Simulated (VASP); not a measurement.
The system is MgSnO2.

```
Mg Sn O
1.0
     4.02368   -3.51900    0.00000
     4.02368    3.51900    0.00000
    -3.62742    0.00000    4.20639
Mg Sn O
2 2 4
Direct
  0.55925 0.44075 0.25000
  0.44075 0.55925 0.75000
  0.88264 0.11736 0.75000
  0.11736 0.88264 0.25000
  0.20710 0.51656 0.91601
  0.48344 0.79290 0.58399
  0.51656 0.20710 0.41601
  0.79290 0.48344 0.08399
```

The cell was built by a generator and needn't be a form met in nature.

- Program: VASP 6.6.1
- Task: relaxation of cell and atoms
- Functional: PBE
- Potentials or basis: VASP PAW PBE potentials, release 64 (Mg, Sn_d, O)
- Cutoff: 520 eV
- k mesh: 6 × 6 × 6
- Occupations: gaussian, width 0.03 eV
- Spin: no spin polarisation

At the start: pressure 2.1 GPa; volume 14.89 Å³/atom.

Q: How do energy, volume and symmetry change on relaxing?

A: Over 21 steps the energy falls by 19.5 meV/atom and the volume is 16.35 Å³/atom (+9.8 %); space group C2/c (No. 15, to 0.05 Å).

The path:
```csv
step,energy change (eV),largest force (eV/Å),pressure (GPa),volume (Å³)
1,0.0000,0.3140,2.15,119.12
2,-0.0425,0.4217,-0.19,122.59
3,-0.0448,0.4550,-0.88,123.68
4,-0.0751,0.2143,0.03,124.43
5,-0.0786,0.2571,0.48,124.76
6,-0.1062,0.1874,0.30,126.31
7,-0.1213,0.2641,0.10,128.86
8,-0.1373,0.1196,-0.01,130.45
9,-0.1386,0.0946,-0.03,131.04
10,-0.1442,0.0713,-0.06,131.08
11,-0.1475,0.1360,-0.09,131.13
12,-0.1513,0.0850,-0.11,130.94
13,-0.1528,0.1076,-0.12,130.73
14,-0.1550,0.0350,0.18,130.38
15,-0.1551,0.0200,0.29,130.27
16,-0.1559,0.0163,0.00,130.66
17,-0.1559,0.0211,-0.05,130.72
18,-0.1562,0.0124,0.00,130.75
19,-0.1562,0.0137,0.02,130.77
20,-0.1562,0.0127,0.03,130.77
21,-0.1563,0.0088,-0.01,130.83
```

Final structure:
```
CELL_PARAMETERS angstrom
3.89989 -3.78230 0.07501
3.89989 3.78230 0.07501
-3.44413 0.00000 4.36839
ATOMIC_POSITIONS crystal
Mg 0.54476 0.45524 0.25000
Mg 0.45524 0.54476 0.75000
Sn 0.86545 0.13455 0.75000
Sn 0.13455 0.86545 0.25000
O 0.22051 0.52874 0.93183
O 0.47126 0.77949 0.56817
O 0.52874 0.22051 0.43183
O 0.77949 0.47126 0.06817
```

Timing: the PBE cell relaxation behind this (8 atoms in its input) took 21 min of wall time on 4 MPI ranks of Intel Xeon Platinum 8259CL (Skylake/Cascade Lake). Launch command: `mpirun -np 4 vasp_std > vasp.out`. The host was shared with other jobs, which can slow a run.
